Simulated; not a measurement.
The cell is GeSe in the wurtzite structure; cell and atoms were relaxed with r2SCAN. It is hexagonal, P6_3mc (No. 186); conventional cell a = 4.759 Å, c = 5.831 Å, 28.59 Å³ an atom. Ge is surrounded by 4 Se at 2.56–2.77 Å; Se is surrounded by 4 Ge at 2.56–2.77 Å.

```
Ge Se
1.0
     4.75909    0.00000    0.00000
    -2.37954    4.12149    0.00000
     0.00000    0.00000    5.83068
Ge Se
2 2
Cartesian
  0.0000 2.7477 -0.1854
  2.3795 1.3738 2.7299
  0.0000 2.7477 2.3719
  2.3795 1.3738 5.2872
```

The questions ask for values computed with an electronic-structure code on this geometry. (Calculated; non-magnetic; the phase may be known or hypothetical.)

Given (6×6×4 mesh): LDA gives an indirect gap of 0.77 eV, from M–K (0.67 of the way from M) to K–Γ (0.73 of the way from K); the least direct gap is 1.37 eV at H.

(1) What does PBE+SOC give for the gap (6×6×4 mesh)?

(2) What does r2SCAN give for the gap (6×6×4 mesh)?

(3) Estimate the gap with HSE06 on 6×6×4.

(4) How does the gap change from LDA to PBE0 (6×6×4)?

(5) What do these levels agree on?

Answers

(1) With PBE+SOC the valence top lies at M–K (0.67 of the way from M) and the conduction bottom at Γ, 0.77 eV higher; the smallest vertical gap, at H, is 1.28 eV. Spin-orbit coupling itself accounts for -0.062 eV. The gap differs by 0.00 eV from LDA's.

(2) r2SCAN gives an indirect gap of 0.91 eV, from M–K (0.67 of the way from M) to K–Γ (0.73 of the way from K); the least direct gap is 1.53 eV at H. The gap differs by +0.14 eV from LDA's.

(3) HSE06 gives an indirect gap of 1.24 eV, from H to K–Γ (0.73 of the way from K); the least direct gap is 1.76 eV at H. The gap differs by +0.47 eV from LDA's.

(4) The PBE0 gap is indirect, 1.85 eV (H to K–Γ (0.73 of the way from K)), below the direct gap of 2.36 eV at H. The gap differs by +1.08 eV from LDA's.

(5) r2SCAN covers 19 % of the step from PBE to HSE06. Spin-orbit coupling moves PBE's least or direct gap by up to 0.109 eV, so it has to be included where a tenth of an eV counts. All these functionals give a gap of the same kind, indirect.

Only the levels marked +SOC include spin-orbit coupling.

Where an edge lies off the special points, it is a point of the mesh or the k point where a search put PBE's edge or least direct gap, reused for the other functionals, whose own edges may lie a little apart; PBE's own value is read along its path and can be a few hundredths of an eV high.

The meshes of the hybrids are coarse, so their gaps aren't converged to the digits shown.

Timing: 8 timed runs behind this (inputs of 4 atoms) took 6.6 s to 6 min of wall time each (median 48 s), on 2 threads of Arm Neoverse V1. For example: LDA single point, 6.6 s; PBE band structure, 13 s; r2SCAN single point, 14 s; PBE relaxation, 2.7 min; PBE0 single point, 5.9 min; HSE06 single point, 6 min. Launch command: `dft run input.yaml --threads 2 --pin off --max-ram 2211MiB --backend cpu --events-out ev --progress --plain --runs-dir out`. Each time covers all that its run computed. The hosts were shared, and the program was a development build.
